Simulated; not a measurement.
The system is ReSe2.

```xyz
3
Lattice="3.7208 0.0000 0.0000 -1.8604 3.2223 0.0000 0.0000 0.0000 6.0024" Properties=species:S:1:pos:R:3 pbc="T T T"
Re    0.0000    0.0000    0.0000
Se    0.0000    2.1482    1.5126
Se    1.8604    1.0741    4.4898
```

The cell comes from a database or a generator and needn't be the stable form of this composition.

Base run:

| Item | Value |
| --- | --- |
| Program | unnamed code |
| Functional | PBEsol |
| Potentials or basis | built-in PAW |
| Cutoff | 420 eV |
| Density cutoff | 1680 eV |
| k mesh | 6 × 6 × 3 |
| Occupations | gaussian, width 0.05 eV |
| Spin | collinear spin, ferromagnetic start |
| Starting moments | [1.0, 0.0, 0.0] μB |

Its results: band gap on the k mesh none (metal or under the smearing width); pressure -13.7 GPa; net moment 0.93 μB per cell; site moments Re +0.77; Se -0.02 μB; largest force 1.337 eV/Å.

The run is repeated on the same cell with these changes: hubbard terms from none to Re d U = 2 eV; hubbard projectors from none to ortho-atomic (the default). What comes out?

Band gap on the k mesh none (metal or under the smearing width); pressure -6.9 GPa; net moment 2.75 μB per cell; site moments Re +2.10; Se +0.01 μB; largest force 0.954 eV/Å.

Caveats: this functional lacks dispersion, which binds the layers, so the pressure and a relaxed spacing across them are unreliable; the PAW data sets come from PBE, with cores solved anew for the run's functional, which leaves a small shift of forces and pressure; forces of over 1 eV/Å show positions far from the minimum, so gaps and moduli don't describe the material at rest (some runs); the magnetic or orbital state may not be the lowest (some runs).

Not every run made on this cell is shown here.

Wall times with 3 atoms in the input: PBEsol single point, 3.4 s; PBEsol+U single point, 5.5 s. They ran on 2 threads of Intel Xeon at 2.7 GHz. Launch command: `dft run input.yaml --threads 2 --pin off --max-ram 5632MiB --backend cpu --events-out ev --progress --plain --runs-dir out`. The times give a sense of scale, and aren't a controlled comparison. The hosts were shared with other jobs. The program was a development build.
